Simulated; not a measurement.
Computed with DFT PBE, scalar-relativistic, plane waves, PAW. Cutoff 420 eV, Γ-centred meshes of about 0.25 Å⁻¹ or finer for metals and 0.3 Å⁻¹ for insulators (2π included), Gaussian smearing. No spin polarisation.

Relaxed structures of Hf6F, with energies over the first row. Coordination counts Hf atoms around F (those within 1.25 times the shortest such distance or 1.15 times the sum of covalent radii).

```json
{"#": "1", "form": "P-31c", "sites": "Hf 12i; F 2c", "V (Å³/atom)": "20.2", "coordination": "F 6", "ΔE (meV/atom)": "0"}
{"#": "2", "form": "R-3", "sites": "Hf 18f; F 3a", "V (Å³/atom)": "20.2", "coordination": "F 6", "ΔE (meV/atom)": "2"}
{"#": "3", "form": "P-3m1", "sites": "Hf 2d, 2d, 2d; F 1a", "V (Å³/atom)": "20.4", "coordination": "F 6", "ΔE (meV/atom)": "69"}
```

A further structure, relaxed alike:

```cif
data_structure
_symmetry_space_group_name_H-M 'P-31m'
_symmetry_Int_Tables_number 162
_cell_length_a 5.6205
_cell_length_b 5.6205
_cell_length_c 5.1802
_cell_angle_alpha 90.000
_cell_angle_beta 90.000
_cell_angle_gamma 120.000
_cell_volume 141.72
loop_
_atom_site_label
_atom_site_type_symbol
_atom_site_symmetry_multiplicity
_atom_site_Wyckoff_symbol
_atom_site_fract_x
_atom_site_fract_y
_atom_site_fract_z
_atom_site_occupancy
Hf1 Hf 6 k 0.34391 0.34391 0.73677 1
F1 F 1 a 0.00000 0.00000 0.00000 1
```

Question: Where does it fall in the ranking, and at what energy?

Answer: It is the lowest, 13 meV/atom below row 1, with space group P-31m (No. 162) and 20.2 Å³/atom. Counting Hf atoms around F, this cell and row 1 both have F 6. Hf has 1 F at 2.37 Å and 12 Hf at 3.02–3.35 Å; F is surrounded by 6 Hf at 2.37 Å.

The k mesh leaves some 4 meV/atom of noise in the energy of each metallic cell. Spin–orbit coupling, which can matter for Hf, is left out. A magnetic state wasn't ruled out in cells without spin, among them P-31m, R-3, P-3m1. With atoms moved at random, the further cell came back. Row 1, row 2 and row 3 had no clear such test and can be saddle points. Some structure types and database cells were kept out of the candidates from the start, so a known form may be missing.

Wall time of the runs, where recorded: PBE cell relaxation (4 runs, 7 to 14 atoms), 82 s to 3.6 min each on one thread; PBE phonon run, 8.7 min on 3 threads. They ran on Intel Xeon 6975P-C (Granite Rapids). Launch command of the longest: `dft run input.yaml --threads 3 --pin off --max-ram 7680MiB --backend cpu --events-out ev --progress --plain --runs-dir out`. Each time covers all that its run computed. The hosts were shared, so the times are rough. The program was a development build.
